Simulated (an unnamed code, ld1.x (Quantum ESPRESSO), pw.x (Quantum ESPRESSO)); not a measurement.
**tungsten: does the PAW potential hold in the solid?**

ld1.x (Quantum ESPRESSO) 7.5 input, shortened:

```
&input
   title='W', zed=74., rel=1, dft='PBE', iswitch=3,
   config='[Xe] 4f14 5d4 6s1.75 6p0'
 /
 &inputp
   pseudotype=3, lpaw=.true., tm=.true., lloc=-2, rcloc=2.50,
   nlcc=.true., new_core_ps=.true., rcore=2.00,
   which_augfun='PSQ', rmatch_augfun_nc=.true.
 /
6
6S  1  0   1.75   0.00  2.65  3.15  0.0
6S  1  0   0.00   0.05  2.65  3.15  0.0
5P  2  1   6.00   0.00  1.65  2.20  0.0
6P  3  1   0.00   0.00  1.65  2.20  0.0
5D  3  2   4.00   0.00  1.55  2.00  0.0
5D  3  2   0.00   0.30  1.55  2.00  0.0
 &test
   configts(1)='5p6 5d4 6s1.75 6p0'
 /
```

Atomic tests: cutoffs needed: 25 Ry and 40 Ry (the cutoffs (Ry, on a coarse ladder) from which the occupation-weighted sum of valence levels, in a spherical-Bessel basis at the reference potential, stays within 10 and 1 mRy of its value at 400 Ry); ghost test: no extra level below or beside the all-electron valence levels (s, p, d, f tested) (spherical-Bessel basis up to 400 Ry, 20 bohr box); configuration tests: test run stopped at test 3 of 7 (negative rho).

Crystal test: fcc W in pw.x 7.5, no spin, 14³ k-points, Fermi–Dirac smearing 0.01 Ry, cutoffs 50/400 Ry. The lattice is a test structure that the element need not adopt, and mesh and smearing are coarse.

pw.x input:

```
&control
  calculation='scf', prefix='x', pseudo_dir='./', outdir='./tmp', tstress=.true., disk_io='none'
/
&system
  ibrav=0, nat=1, ntyp=1, ecutwfc=50, ecutrho=400, nbnd=14,
  occupations='smearing', smearing='fd', degauss=0.01
/
&electrons
  conv_thr=1e-09, mixing_beta=0.4, electron_maxstep=70
/
ATOMIC_SPECIES
W 1.0 W.UPF
CELL_PARAMETERS angstrom
  0.00000000 2.01972156 2.01972156
  2.01972156 0.00000000 2.01972156
  2.01972156 2.01972156 0.00000000
ATOMIC_POSITIONS crystal
W 0.0000 0.0000 0.0000
K_POINTS automatic
14 14 14 0 0 0
```

```bash
pw.x < W.scf.in > W.scf.out
```

Q: How does the run end?

A: It converges; the pressure is 2.40 GPa against -0.06 GPa from all-electron LAPW. The largest radius (3.15 bohr) exceeds half the bond length (2.70 bohr), so the spheres overlap, which is one possible source of error among others. Atomic configuration tests: test run stopped at test 3 of 7 (negative rho). The log shows:

```
     total energy              =    -720.43971084 Ry
     estimated scf accuracy    <       0.17575820 Ry
     iteration #  2     ecut=    50.00 Ry     beta= 0.40
     negative rho (up, down):  1.460E-02 0.000E+00
     total energy              =    -720.43837369 Ry
     estimated scf accuracy    <       0.02800933 Ry
     iteration #  3     ecut=    50.00 Ry     beta= 0.40
     negative rho (up, down):  1.209E-02 0.000E+00
     total energy              =    -720.44240629 Ry
     estimated scf accuracy    <       0.00407520 Ry
     iteration #  4     ecut=    50.00 Ry     beta= 0.40
     negative rho (up, down):  6.588E-05 0.000E+00
     total energy              =    -720.44288711 Ry
     estimated scf accuracy    <       0.00344770 Ry
     [... 9 iterations left out ...]
     iteration # 14     ecut=    50.00 Ry     beta= 0.40
     total energy              =    -720.44373860 Ry
     estimated scf accuracy    <       0.00000011 Ry
     iteration # 15     ecut=    50.00 Ry     beta= 0.40
     total energy              =    -720.44373863 Ry
     estimated scf accuracy    <       0.00000012 Ry
     iteration # 16     ecut=    50.00 Ry     beta= 0.40
     total energy              =    -720.44373864 Ry
     estimated scf accuracy    <          3.0E-09 Ry
     iteration # 17     ecut=    50.00 Ry     beta= 0.40
     the Fermi energy is    19.8525 ev
!    total energy              =    -720.44373864 Ry
     estimated scf accuracy    <          9.9E-10 Ry
     smearing contrib. (-TS)   =      -0.00524774 Ry
     The total energy is F=E-TS. E is the sum of the following terms:
     one-electron contribution =       3.00271457 Ry
     hartree contribution      =       9.04743024 Ry
     xc contribution           =     -16.13325450 Ry
     ewald contribution        =     -86.49049911 Ry
     one-center paw contrib.   =    -629.86488211 Ry
     convergence has been achieved in  17 iterations
          total   stress  (Ry/bohr**3)                   (kbar)     P=       24.00
     Message from routine punch:
     Nothing written, as per user request (disk_io='none')
```

Time and hardware: one of the runs behind this needed 1.7 s of wall time on one thread of Arm Neoverse V1. The machine was shared, so the time is rough.
